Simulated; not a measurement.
An input:

```yaml
crystal:
  lattice:
    - [-1.7020984125, 1.4012506733, 1.2482799183]
    - [1.4012506733, -1.7020984125, 1.2482799183]
    - [3.1856467719, 3.1856467719, -1.7992831037]
  atoms:
    - { symbol: Cu, position: [0.9585652268, 0.0414347732, 1.0] }
    - { symbol: Cu, position: [0.7914347732, 0.2085652268, 0.5] }
hamiltonian:
  xc: pbe
  pseudopotentials:
    kind: paw
    paw:
      Cu: "pseudopotentials/Cu.paw"
basis:
  ecutwfc: 420
  fft_grid_basis: typed
kpoints:
  mp_grid: { grid: [26, 26, 12], shift: [0, 0, 0] }
magnetization:
  spin_polarized: false
scf:
  occupations: { method: fermi_dirac, width: 0.1 }
output:
  stress: true
```

Output

```
Engine: dft, x86_64-unknown-linux-gnu
Pseudopotentials: kind: paw
Pseudopotential: Cu, paw, valence charge 19, recommended cutoff 420 eV (normal) 
Functional definition: PBE
  parameter kappa = 0.804
  parameter beta = 0.06672455060314922
  exchange = pbe_x(kappa = kappa, mu = beta*pi^2/3)
  correlation = pbe_c(beta = beta)
Crystal: 2 atoms, lattice volume = 23.002 Å³
Basis set: ecut = 420 eV, 451 PW (Γ)
Bands: 23, of which v1, the nominal top of the filled ones, is band 19 counted from 1 (18 counted from 0)
Symmetry: 4 space group operations
Space group: C2/c (ITA 15), of the structure as read, at distance tolerance 2.8e-5 Å
k-points: 2121 of 8112
Non-local potential: Cu, projectors of the file, l = 0: 3, l = 1: 2, l = 2: 3, l = 3: 1
PAW form: soft (Blöchl's): semilocal exchange-correlation on the pseudo side does not see the compensation charge
PAW one-centre angular grid: Cu, 590 points (default); XC on 64 Gauss nodes
Initial density: superposition of atomic densities (neutral atoms: chi_scale 0, normalization atom), corrected by the library's trained network
Initial wavefunctions: pseudopotential atomic-orbital guess
Functional: x = pbe(κ = 0.804, μ = 0.2195149727645171), c = pbe(β = 0.06672455060314922)
SCF iter   1: F=—  HF=-13250.324941 eV  |F-HF|=—  |Δ(HF+E_count)|=         —  Δρ=1.37e-3  dr2=1.22e-4  ethr=1.77e-3  ⟨swp⟩=4.8  Hψ=178139  notcnv=0
SCF iter   2: F=—  HF=-13250.325334 eV  |F-HF|=—  |Δ(HF+E_count)|=   3.93e-4  Δρ=8.18e-4  dr2=5.21e-5  ethr=3.21e-7  ⟨swp⟩=3.2  Hψ=121264  notcnv=0
SCF iter   3: F=—  HF=-13250.325401 eV  |F-HF|=—  |Δ(HF+E_count)|=   6.72e-5  Δρ=3.02e-4  dr2=7.77e-6  ethr=1.37e-7  ⟨swp⟩=2.0  Hψ=71274  notcnv=0
SCF iter   4: F=—  HF=-13250.325405 eV  |F-HF|=—  |Δ(HF+E_count)|=   3.59e-6  Δρ=1.13e-5  dr2=5.01e-9  ethr=2.04e-8  ⟨swp⟩=2.0  Hψ=72176  notcnv=0
iter 5 did not close the SCF: its close was put off for the readings that it lacked (scf_convergence_deferred on its scf_iter line)
SCF iter   5: F=-13250.325405 eV  HF=-13250.325405 eV  |F-HF|=1.28e-8  |Δ(HF+E_count)|=   8.15e-9  Δρ=6.04e-6  dr2=1.86e-9  ethr=1.32e-11  ⟨swp⟩=2.0  Hψ=89618  notcnv=0
SCF iter   6: F=-13250.325405 eV  HF=-13250.325405 eV  |F-HF|=5.69e-10  |Δ(HF+E_count)|=   3.08e-9  Δρ=1.01e-6  dr2=9.48e-11  ethr=4.89e-12  ⟨swp⟩=1.7  Hψ=157821  notcnv=0
SCF 1 converged in 6 iterations: F = -13250.325405 eV  dr2 = 9.48e-11
SCF converged after 6 iterations
Free energy (F): -13250.325405 eV
Harris-Foulkes:  -13250.325405 eV  (|F-HF|=5.69e-10)
Internal energy: -13250.304754 eV  (E = F + TS)
E sigma→0 (E₀):  -13250.315079 eV
Entropy (-TS):   -0.020651 eV (-10.325 meV/atom)
Fermi energy:    17.342205 eV
--- Per-component energies (eV) ---
  E_band       = -699.360342
  E_kinetic    = 600.624275
  E_local      = -8003.002488  (includes V_loc(G=0)·N_el)
  E_nonlocal   = 778.884295
  E_hartree    = 3529.033410
  E_xc         = -179.674931
  E_vxc        = -231.909744  (∫ρ·V_xc dr)
  E_paw        = -3324.881471  (= ΣΔE_a)
  E_vpaw       = -902.022915  (= ΣTr[D̂ρ^β])
  E_aug_tail   = 0.000537  (compensation charges beyond the density's cutoff)
  E_ewald      = -6651.288381
  E_smearing   = -0.020651  (= −TS)
  E_closure    = -0.000000  (closes the sum)
  Σ components = -13250.325405   (vs F -13250.325405, Δ=0.00e0)
--- Stress (GPa, compression-positive) ---
        6.338025       0.423207       0.058483
        0.423207       6.338025       0.058483
        0.058483       0.058483       5.914065
  P = ⅓ Tr σ = 6.1967 GPa (61.967 kbar)
```

Timing: the PBE equation of state behind this (2 atoms in its input) needed 62 s of wall time on one thread (processor not recorded). The program was a development build.
